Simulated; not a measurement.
A relaxed cell of LaCl3 is given with its symmetry left out. The cell was found from a structure generator's guess, not taken from experiment.

These are results of DFT PBE, scalar-relativistic, plane waves, PAW, not measurements. Cutoff 420 eV, Γ-centred mesh, Gaussian smearing, no spin polarisation.

```
La Cl
1.0
     0.00000    3.56707    3.56707
     3.56707    0.00000    3.56707
     3.56707    3.56707    0.00000
La Cl
1 3
Direct
  0.50000 0.50000 0.50000
  0.00000 0.00000 0.00000
  0.25000 0.25000 0.25000
  0.75000 0.75000 0.75000
```

Energies over the elements count from the elements' standard structures at the same level (Cl₂ as a molecule), with no fitted energy shifts.

Question: What space group does it have?

Answer: Fm-3m (No. 225), the BiF3 (D0_3) type. Conventional cell: a = 7.134 Å. Around La lie 8 Cl at 3.09 Å and 6 Cl at 3.57 Å; Cl on a site of symmetry m-3m has 8 Cl at 3.09 Å and 6 La at 3.57 Å; Cl on a site of symmetry -43m has 4 Cl at 3.09 Å, 4 La at 3.09 Å and 6 Cl at 3.57 Å.

Question: How far does it lie from the elements in energy?

Answer: −2.083 eV/atom.

Question: Is it a metal?

Answer: No, the gap on the 8×8×8 mesh is 2.35 eV.

The last run used an 8×8×8 mesh for its 4-atom cell and Gaussian smearing of 0.02 eV. Kohn–Sham gaps at this level usually fall short of measured ones. Symmetry constrained the relaxation, so the result can be a saddle point. Another cell of LaCl3 relaxed alike, in P4mm, lies 55 meV/atom lower, so this cell isn't the stable form at this level.

Wall times with 4 atoms in the input, where recorded: PBE single point, 1.8 s; PBE cell relaxation (3 runs), 10 to 14 s each. They ran on one thread of Intel Xeon at 2.7 GHz. Launch command: `dft run input.yaml --threads 1 --pin off --max-ram 2560MiB --backend cpu --events-out ev --progress --plain --runs-dir out`. This isn't a like-for-like benchmark. The hosts were shared, and the program was a development build.
